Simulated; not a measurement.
Which arrangement of a defect in rocksalt PbSe is lowest?

Calculated with an electronic-structure code (density functional theory, PAW, plane waves); no spin–orbit coupling unless a column names it. Supercell Se33Pb32, charge +1, a = 12.200 Å, b = 12.200 Å, c = 12.200 Å, α = 90.00°, β = 90.00°, γ = 90.00°, the single k point (¼, ¼, ¼) without its symmetry partners. All starts hold the same atoms, so total energies compare directly. Each was relaxed with PBEsol in a fixed cell.

Starts (places in fractions of the cell):
- start 1: an added Se started as a split pair with a Se atom at (0.250, 0.500, 0.500)
- start 2: Se started in the widest void at (0.375, 0.375, 0.375)

Question: Which start is likely to end lowest, and by about how much?

Answer: PBEsol: start 1, by 0.74 eV over the next.

| start | PBEsol energy above the lowest (eV) | moment (μB, PBEsol) | nearest atoms at the end (Å) |
| --- | --- | --- | --- |
| start 1 | 0.00 | 1.0 | Se 2.51, Pb 2.86, Pb 2.86, Pb 3.04 |
| start 2 | 0.74 | 3.0‡ | Se 2.84, Se 2.84, Pb 2.86, Se 2.86 |

 By PBEsol the Boltzmann weight of the second against the lowest is about 0.0002 at 1000 K, before site counts and vibrations. PBEsol nearly closes this host's gap, so charges may not sit on the defect. The ends differ in spin, and semilocal functionals are unreliable for the order of spin states.

Nearest atoms count from the first placed atom, else from the first vacant site. Each end is a point of small forces, not tested as a minimum, and a lower structure may exist that no start reached.

‡ the moment ended far from its start, and no run at another spin was made to compare.

Of two timed runs behind this (PBEsol relaxation; inputs of 65 atoms), the shorter needed 11 s of wall time and the longer 16 s, on one NVIDIA GB200 GPU, with 8 threads of Arm Neoverse V2. Launch command: `dft run in.yaml --threads 8 --pin off --max-ram 118750MiB --runs-dir r --events-out ev --progress --plain --backend cuda --devices 0, --max-vram 170GiB`. The machines were shared, so the times are rough. The program was a development build.
